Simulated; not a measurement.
Tubes are rolled from the relaxed InAs monolayer (P3m1, bond 2.60 Å, gap on the mesh 0.80 eV), with In inside where it is buckled; atoms and period are relaxed, and energies count from the flat sheet.

Method: DFT PBE, scalar-relativistic, plane waves, PAW.

Cutoff 420 eV, Gaussian smearing of 0.05 eV, energies at zero smearing, symmetry of each start kept, no spin polarisation.

```json
{"start": "(5,5)", "atoms": "20", "k mesh": "1×1×11", "excess energy (meV/atom)": "-82.9", "period (Å)": "4.286", "mean diameter (Å)": "12.22", "gap on the mesh (eV)": "0.97", "highest filled level or Fermi level under vacuum (eV)": "5.13"}
{"start": "(6,0)", "atoms": "24", "k mesh": "1×1×6", "excess energy (meV/atom)": "-96.9", "period (Å)": "7.295", "mean diameter (Å)": "8.65", "gap on the mesh (eV)": "1.18", "highest filled level or Fermi level under vacuum (eV)": "5.18"}
```

The gap is read on a mesh, which can miss the band edges, so it can be too wide.

Timing: 3 timed runs behind this (PBE cell relaxation; inputs of 2 to 24 atoms) took 2.2 s to 4.1 min of wall time each, on 4 threads of AMD EPYC 9R45 (Zen 5) or Intel Xeon 6975P-C (Granite Rapids). The hosts were shared, so the times are rough. The program was a development build.
